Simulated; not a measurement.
**Trial structures of Mo5Rh: starts and ends**

These are results of DFT PBE, scalar-relativistic, plane waves, PAW, not measurements. All cells share a 420 eV cutoff and Γ-centred k meshes spaced about 0.3 Å⁻¹ or finer (0.25 for metals, 2π included). Collinear spin in cells that started with moments and kept them past the coarse steps, no spin elsewhere.

Each guess was relaxed in cell and atoms at zero pressure, within the symmetry of its start. All energies are static (0 K, no zero-point motion). Coordination counts all near atoms (those within 1.25 times the shortest distance at each site; a plus sign parts nearer from farther groups; a slash parts the counts of unlike sites).

```tsv
guess	made from	start group	V start (Å³/atom)	end group	V end (Å³/atom)	coordination at the end	gap on mesh (eV)	largest moment (μB)	E over the lowest end (meV/atom)
1	a cell proposed by chemical analogy	Cmmm	16.4	Cmmm	15.5	Mo 8+6, Rh 8+6	0	-	9
2	a cell proposed by chemical analogy	P4/mmm	16.4	?	?	?	?	?	?
3	a cell proposed by chemical analogy	P-3m1	16.4	P-3m1	15.6	Mo 8+6, Rh 8+6	0	0.3	103
4	a cell proposed by chemical analogy	P4/nmm	16.4	P4/nmm	15.6	Mo 14/8+6, Rh 14	0	-	0
```

Guess 2 as it starts:

```xyz
6
Lattice="3.2000 0.0000 0.0000 0.0000 3.2000 0.0000 0.0000 0.0000 9.6000" Properties=species:S:1:pos:R:3 pbc="T T T"
Mo    0.0000    0.0000    3.2000
Mo    1.6000    1.6000    1.6000
Mo    1.6000    1.6000    4.8000
Mo    0.0000    0.0000    6.4000
Mo    1.6000    1.6000    8.0000
Rh    0.0000    0.0000    0.0000
```

Task: Fill in the missing row: what does this guess relax into, and where does it rank?

Result: It ends in Mo and Rh ordered on bcc sites, space group P4/mmm (No. 123), with a = 3.168 Å, c = 9.331 Å, 15.6 Å³/atom and no gap, without spin. It lies 95 meV/atom over the lowest end, above guess 1 and below guess 3. Counting all near atoms, this end has Mo 8+6, Rh 8+6 and the lowest (guess 4) has Mo 14/8+6, Rh 14.

```
Mo Rh
1.0
     3.16802    0.00000    0.00000
     0.00000    3.16802    0.00000
     0.00000    0.00000    9.33112
Mo Rh
5 1
Direct
  0.00000 0.00000 0.33054
  0.50000 0.50000 0.17066
  0.50000 0.50000 0.50000
  0.00000 0.00000 0.66946
  0.50000 0.50000 0.82934
  0.00000 0.00000 0.00000
```

Energies over the elements count from the elements' standard structures at the same level, with no fitted energy shifts.

Task: Is the lowest end bound against the elements?

Result: Too close to call: its formation energy is +0.01 eV/atom. The formation energy is too near zero to say whether this cell lies below the elements.

The k mesh leaves some 4 meV/atom of noise in the energy of each metallic cell. Another magnetic order may lie lower. With atoms moved at random, P4/nmm came back. Without a clear test, and held by symmetry: Cmmm, P4/mmm and P-3m1. A lower structure may well exist outside this small set. Some structure types and database cells were kept out of the candidates from the start, so a known form may be missing.

Cost: 8 of the runs behind this (PBE cell relaxation; inputs of 6 to 12 atoms) took 17 s to 6.7 min of wall time each (median 85 s), on one thread of Intel Xeon Platinum 8259CL (Skylake/Cascade Lake). Launch command: `dft run input.yaml --threads 1 --pin off --max-ram 2560MiB --backend cpu --events-out ev --progress --plain --runs-dir out`. The hosts were shared with other jobs. The program was a development build.
